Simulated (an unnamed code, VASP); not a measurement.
This is a calculation of FeO for VASP 6.6.1.

The input INCAR:

```
SYSTEM = FeO
PREC = Accurate ; ENCUT = 520
EDIFF = 1E-6 ; ISMEAR = -1
SIGMA = 0.05 ; LREAL = .False.
LASPH = .True. ; NELM = 150
ALGO = Normal ; ISIF = 2
LWAVE = .False. ; LCHARG = .True.
ISPIN = 2 ; MAGMOM = 3 0
LORBIT = 11 ; LMAXMIX = 4
GGA = PE ; LELF = .True.
LVHAR = .True. ; NBANDS = 18
```

Contents of KPOINTS:

```
regular mesh
0
Gamma
  10 10 10
  0 0 0
```

Contents of POSCAR:

```
FeO
1.0
    0.0000000000      2.4132272413      2.4132272413
    2.4132272413      0.0000000000      2.4132272413
    2.4132272413      2.4132272413      0.0000000000
Fe O
1 1
Direct
    0.0000000000      0.0000000000      0.0000000000
    0.2500000000      0.2500000000      0.2500000000
```

Potentials or basis: VASP PAW PBE potentials, release 64 (Fe, O).

Launch:

```console
$ cat potpaw_PBE.64/Fe/POTCAR potpaw_PBE.64/O/POTCAR > POTCAR
$ mpirun -np 1 vasp_std > vasp.out
```

Task: Set up the same calculation for the unnamed code. Potentials there: unnamed-code PAW.

Result: As run (the cutoff follows the program's own potentials):

Contents of input.yaml:

```yaml
crystal:
  lattice:
    - [0.0, 2.4132272413, 2.4132272413]
    - [2.4132272413, 0.0, 2.4132272413]
    - [2.4132272413, 2.4132272413, 0.0]
  atoms:
    - { symbol: Fe, position: [0.0, 0.0, 0.0], spin: 3.0 }
    - { symbol: O, position: [0.25, 0.25, 0.25] }
hamiltonian:
  xc: pbe
  pseudopotentials: { kind: paw }
magnetization:
  spin_polarized: true
kpoints:
  mp_grid: { grid: [10, 10, 10] }
scf:
  occupations: { method: fermi_dirac, width: 0.05 }
output:
  forces: true
  stress: true
  eigenvalues: true
```

Potentials or basis: unnamed-code PAW.

The run is started by

```console
$ dft run input.yaml --threads 1 --pin off --max-ram 3584MiB --backend cpu --events-out ev --progress --plain --runs-dir out
```

Both were run:

|  | VASP | unnamed code | unnamed code less VASP |
| --- | --- | --- | --- |
| gap on the k mesh at the Fermi level (eV) | none | none | - |
| pressure (GPa) | -14.9 | -15.1 | -0.14 |
| net moment per atom (μB) | 2.01 | 2.01 | +0.001 |
| size of the moment on the site where the two differ most (μB) | 3.63 | 3.41 | -0.222 |

Site moments also hang on the region over which each program counts them. A gap of «none» marks a metal or a gap that the smearing closes. The two sets of potentials don't hold the same shells in valence.

Caveats: a cell with one magnetic atom can't hold antiferromagnetic order, which such compounds often take; semilocal functionals often make such compounds metallic where correlation or magnetic order opens a gap, which also shifts bond lengths; the pressure holds a Pulay correction of +0.5 GPa for the finite cutoff (unnamed code).

Run times:

|  | VASP | unnamed code |
| --- | --- | --- |
| wall time | not given | 3.6 s |
| run on | 1 core | 1 thread |
| processor | Intel Xeon Platinum 8488C (Sapphire Rapids) | Intel Xeon at 2.3 GHz |
| launch command | `mpirun -np 1 vasp_std > vasp.out` | `dft run input.yaml --threads 1 --pin off --max-ram 3584MiB --backend cpu --events-out ev --progress --plain --runs-dir out` |

Each run was timed once on a shared host, so it is rough. A run may also have computed things that aren't shown. The unnamed code was a development build.
